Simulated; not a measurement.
All numbers below come from DFT PBE, scalar-relativistic, plane waves, PAW. Settings: cutoff 420 eV, Γ-centred meshes spaced at most about 0.3 Å⁻¹, and about 0.25 Å⁻¹ or finer for metals (2π included), Gaussian smearing. Spin is collinear.

All energies are static (0 K, no zero-point motion).

Two forms of YCrC4N4 were relaxed alike.

1. (parallel moments up to 2.8 μB)

```
CELL_PARAMETERS angstrom
6.30975 0.00000 0.00000
0.00000 6.30975 0.00000
0.00000 0.00000 6.30975
ATOMIC_POSITIONS crystal
Y 0.50000 0.50000 0.50000
Cr 0.00000 0.00000 0.00000
C 0.18660 0.18660 0.18660
C 0.18660 0.81341 0.81341
C 0.81341 0.18660 0.81341
C 0.81341 0.81341 0.18660
N 0.29485 0.29485 0.29485
N 0.29485 0.70515 0.70515
N 0.70515 0.29485 0.70515
N 0.70515 0.70515 0.29485
```

2. (parallel moments up to 2.6 μB)

```
CELL_PARAMETERS angstrom
7.83005 0.00000 0.00000
0.00000 7.83005 0.00000
0.00000 0.00000 3.89993
ATOMIC_POSITIONS crystal
Y 0.50000 0.50000 0.00000
Cr 0.00000 0.00000 0.00000
C 0.18380 0.81620 0.00000
C 0.81620 0.18380 0.00000
C 0.18380 0.18380 0.00000
C 0.81620 0.81620 0.00000
N 0.28983 0.71017 0.00000
N 0.71017 0.28983 0.00000
N 0.28983 0.28983 0.00000
N 0.71017 0.71017 0.00000
```

Problem. Which form is favoured at zero pressure, and by what margin per atom?

Solution. Cell 1 is lower, by 59 meV/atom. Cell 1 has space group P-43m (No. 215), 25.1 Å³/atom and a gap of 0.87 eV on its mesh; cell 2 has space group P4/mmm (No. 123), 23.9 Å³/atom and no gap. The lower one is the more open, so pressure narrows the difference. In cell 1, Y is surrounded by 4 N at 2.24 Å; around Cr lie 4 C at 2.04 Å; C is surrounded by 1 N at 1.18 Å and 1 Cr at 2.04 Å; N has 1 C at 1.18 Å and 1 Y at 2.24 Å. In cell 2, around Y lie 4 N at 2.33 Å; Cr is surrounded by 4 C at 2.04 Å; C is surrounded by 1 N at 1.17 Å and 1 Cr at 2.04 Å; around N lie 1 C at 1.17 Å and 1 Y at 2.33 Å. Both come from invented guesses.

Kohn–Sham gaps at this level usually fall short of measured ones. In such compounds of Cr a zero gap at this level may well be an artefact, since no Hubbard U is applied. Another magnetic order may lie lower. Cells relaxed within their symmetry can be saddle points.
